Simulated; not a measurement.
## Polymorphs of Zr₂Al₃N

These are results of DFT PBE, scalar-relativistic, plane waves, PAW, not measurements. All cells share a 420 eV cutoff and Γ-centred k meshes spaced at most about 0.3 Å⁻¹ (about 0.25 or finer for metals, 2π included). No spin polarisation.

Formation energies are uncorrected and refer to the elements' standard structures at the same level (N₂ as a molecule).

Temperature and zero-point effects are left out. Only the structures computed here compete, so a lower one can exist.

Invented guesses were relaxed alike, and ends that match in structure were merged. ΔE counts from the first row. Coordination counts Al or Zr atoms around N (for each partner element, those within 1.25 times its shortest distance or 1.15 times the sum of covalent radii, where it is the nearest in units of that sum or under 1.3; the shortest distance is added where it is long for a bond). The ends were matched against large subsets of the Crystallography Open Database and the Materials Project, so a missing match doesn't prove that a structure is unreported.

```tsv
#	reached from	type and space group	atoms	Å³/atom	coordination	ΔE (meV/atom)	gap on mesh (eV)	in databases
1	Li2PrO3 type (Cmmm)	Cmmm (No. 65)	6	17.3	N 4	0	0.00	no match
2	Li2GaCu3 type (R-3m)	R-3m (No. 166)	6	16.0	N 12 from 2.5 Å	119	0.00	no match
3	random cell	P6/mmm (No. 191)	6	27.3	N 2	196	0.00	no match
4	CsLi2I3 type (P-4m2)	P-4m2 (No. 115)	6	17.0	N 8 from 2.4 Å	427	0.00	no match
5	random cell	P6mm (No. 183)	6	17.5	N 7	509	0.00	no match
6	CeB2Ir3 type (P6/mmm)	P6/mmm (No. 191)	6	19.4	N 6 from 3.0 Å	840	0.00	no match
```

The lowest: Space group Cmmm (No. 65), orthorhombic, a = 5.276 Å, b = 13.904 Å, c = 2.823 Å. Zr is surrounded by 1 Al at 2.81 Å, 4 Zr at 2.82–2.96 Å and 4 Al at 3.03–3.14 Å; Al on a site of symmetry mmm has 2 N at 2.64 Å, 2 Al at 2.82 Å, 4 Zr at 3.14 Å and 8 Al at 3.27 Å; Al on a site of symmetry m2m has 2 N at 1.94 Å, 1 Al at 2.66 Å, 1 Zr at 2.81 Å, 2 Al at 2.82 Å, 2 Zr at 3.03 Å and 4 Al at 3.27 Å; N has 4 Al at 1.94 Å and 2 Al at 2.64 Å. Its energy over the elements is −0.17 eV/atom. A negative formation energy is needed for stability but isn't enough: competing phases decide. An observed structure of this formula, if there is one, may be missing.

```
Zr Al N
1.0
     2.63815   -6.95192    0.00000
     2.63815    6.95192    0.00000
     0.00000    0.00000    2.82344
Zr Al N
2 3 1
Direct
  0.70205 0.29796 0.50000
  0.29796 0.70205 0.50000
  0.50000 0.50000 0.00000
  0.90446 0.09553 0.50000
  0.09553 0.90446 0.50000
  0.00000 0.00000 0.00000
```

The second: Space group R-3m (No. 166), trigonal, a = 5.341 Å, c = 11.649 Å. Zr has 1 Zr at 2.81 Å, 9 Al at 2.92–3.02 Å, 3 N at 3.13 Å and 3 Zr at 3.26 Å; Al is surrounded by 2 N at 2.48 Å, 4 Al at 2.67 Å and 6 Zr at 2.92–3.02 Å; N has 6 Al at 2.48 Å and 6 Zr at 3.13 Å. Counting Al or Zr atoms around N, the first has N 4 and the second has N 12 from 2.5 Å. Cells relaxed within their symmetry can be saddle points.

```cif
data_structure
_symmetry_space_group_name_H-M 'R-3m:H'
_symmetry_Int_Tables_number 166
_cell_length_a 5.3405
_cell_length_b 5.3405
_cell_length_c 11.6493
_cell_angle_alpha 90.000
_cell_angle_beta 90.000
_cell_angle_gamma 120.000
_cell_volume 287.74
loop_
_atom_site_label
_atom_site_type_symbol
_atom_site_symmetry_multiplicity
_atom_site_Wyckoff_symbol
_atom_site_fract_x
_atom_site_fract_y
_atom_site_fract_z
_atom_site_occupancy
Zr1 Zr 6 c 0.33333 0.66667 0.28733 1
Al1 Al 9 d 0.83333 0.16667 0.16667 1
N1 N 3 a 0.00000 0.00000 0.00000 1
```

Some types were kept out of the candidates beforehand, so the set may lack a known form.
